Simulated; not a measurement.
## Structures of ZrB₃: which is lowest?

Plane-wave DFT with scalar-relativistic PAW potentials, cutoff 500 eV, Γ-centred meshes chosen by cell and gap, Gaussian smearing with energies taken to zero width. Every cell was relaxed (cell and atoms) in a run of its own, within the symmetry of its start. Functional: r2SCAN.

Relaxed structures (starts from databases or built by putting these elements on another compound's sites):
A. Pm-3n, 8 atoms in the computed cell, a = 4.400 Å; sites (symmetry × multiplicity) Zr m-3. × 2, B -4m.2 × 6; start: built
B. P6_3/mmc, 8 atoms in the computed cell, a = 4.249 Å, c = 6.340 Å; sites (symmetry × multiplicity) Zr -6m2 × 2, B -6m2 × 2 + 3m. × 4; start: built

Task: Rank them by energy. Could pressure change the order?

Result:
```tsv
structure	group	E − E(lowest) (meV/atom)	V (Å³/atom)	gap on mesh (eV)
A	Pm-3n	0.0	10.65	0.00
B	P6_3/mmc	192	12.39	0.00
```

A is lowest, 192 meV/atom under B. The lowest is also the densest of these, so pressure wouldn't bring one of the others in at first order. Other structures may lie lower than all of these, and vibrations aren't counted.

Of two timed runs behind this (r2SCAN cell relaxation; inputs of 8 atoms), the shorter needed 91 s of wall time and the longer 3.5 min, on one thread (processor not recorded). Launch command: `dft run input.yaml --threads 1 --pin off --max-ram 2560MiB --backend cpu --events-out ev --progress --plain --runs-dir out`. The program was a development build.
